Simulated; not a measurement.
## A series in volume ratio on LaC2

Results calculated with an electronic-structure code, not measured. Plane-wave density functional theory, PAW datasets, Gaussian smearing 0.05 eV: equation of state, the given zero-pressure cell scaled in volume with shape and atoms relaxed.

The cell before it is scaled or strained (space group I4/mmm, No. 139):
```
LaC2
1.0
     -1.9700     1.9700     3.2809
      1.9700    -1.9700     3.2809
      1.9700     1.9700    -3.2809
La C
1 2
Direct
  0.00000 0.00000 0.00000
  0.40190 0.40190 0.00000
  0.59810 0.59810 0.00000
```

Settings of every row: functional r2SCAN; exact exchange fraction 0; fraction rule fixed; exchange screening 0 Å⁻¹; dispersion D4; spin treatment none; moment partition spheres; spin axis none; wave cutoff 500 eV; k mesh 8x8x8.

Atom hubbard u: 0 on all atoms.

Limits: no spin-orbit coupling, which matters for these elements.

| row | volume ratio | V (Å³/atom) | pressure (GPa) | energy above given cell (meV per atom) |
| --- | --- | --- | --- | --- |
| 1 | 0.96 | 16.298 | 4.28 | 8.72 |
| 2 | 0.98 | 16.638 | ? | ? |
| 3 | 1 | 16.977 | 0.01 | 0 |
| 4 | 1.02 | 17.317 | -1.8 | 1.96 |
| 5 | 1.04 | 17.656 | -3.4 | 7.53 |

Question: what pressure and energy above given cell should row 2 give?

Worked fit of pressure. Take u = (V_r/V)^(2/3) − 1 with V_r = 17.147 Å³ an atom, which is twice the finite (Eulerian) strain; such expansions in the strain, on which the Birch-Murnaghan equation of state is built, carry the rest volume and the bulk modulus. The shown rows have u = 0.03443, 0.00666, -0.00656, -0.01931. Least squares give pressure = −0.92 + 136.59 × u + 419.7 × u² GPa; a straight line predicts inner rows, each left out in turn, worse (root mean square 0.18 against 0.0045 GPa). All shown rows lie on it to the printed digit. The pressure vanishes at u = 0.0066, or V = 16.98 Å³ an atom, and there the bulk modulus with shape and atoms relaxed is B = −V dP/dV = (2/3)(1 + u) dP/du = 95.4 GPa. The withheld row has u = 0.02029, so the fit gives −0.92 + 136.59 × (0.02029) + 419.7 × (0.02029)² = 2.02 GPa.

The calculation gave 2.02 GPa. The fit meets it to the printed digit.

Worked fit of energy above given cell. Take u = (V_r/V)^(2/3) − 1 with V_r = 17.147 Å³ an atom, which is twice the finite (Eulerian) strain; such expansions in the strain, on which the Birch-Murnaghan equation of state is built, carry the rest volume and the bulk modulus. The shown rows have u = 0.03443, 0.00666, -0.00656, -0.01931. Least squares give energy above given cell = 0.495 − 147.75 × u + 11228.5 × u² meV per atom; a straight line predicts inner rows, each left out in turn, worse (root mean square 5 against 0.026 meV per atom). The rows lie off it by 0.00, -0.01, 0.01, 0.00. Its lowest point lies at u = 0.0066, or V = 16.98 Å³ an atom, and the curvature there gives the bulk modulus with shape and atoms relaxed, B = (4/9)(1 + u)² E″(u)/V = 95.4 GPa. The withheld row has u = 0.02029, so the fit gives 0.495 − 147.75 × (0.02029) + 11228.5 × (0.02029)² = 2.12 meV per atom.

The calculation gave 2.1 meV per atom. The fit lies 0.02 meV per atom (0.23 % of the column's range) above it; its largest miss of a shown row is 0.01 meV per atom.

Time and hardware: 5 of the runs behind this (inputs of 3 atoms) needed 6.2 to 8 s of wall time each (median 7.7 s), on 4 threads of Arm Neoverse V2. Launch command: `dft run input.yaml --threads 4 --pin off --max-ram 6144MiB --backend cpu --events-out ev --progress --plain --runs-dir out`. The hosts were shared with other jobs. The program was a development build.
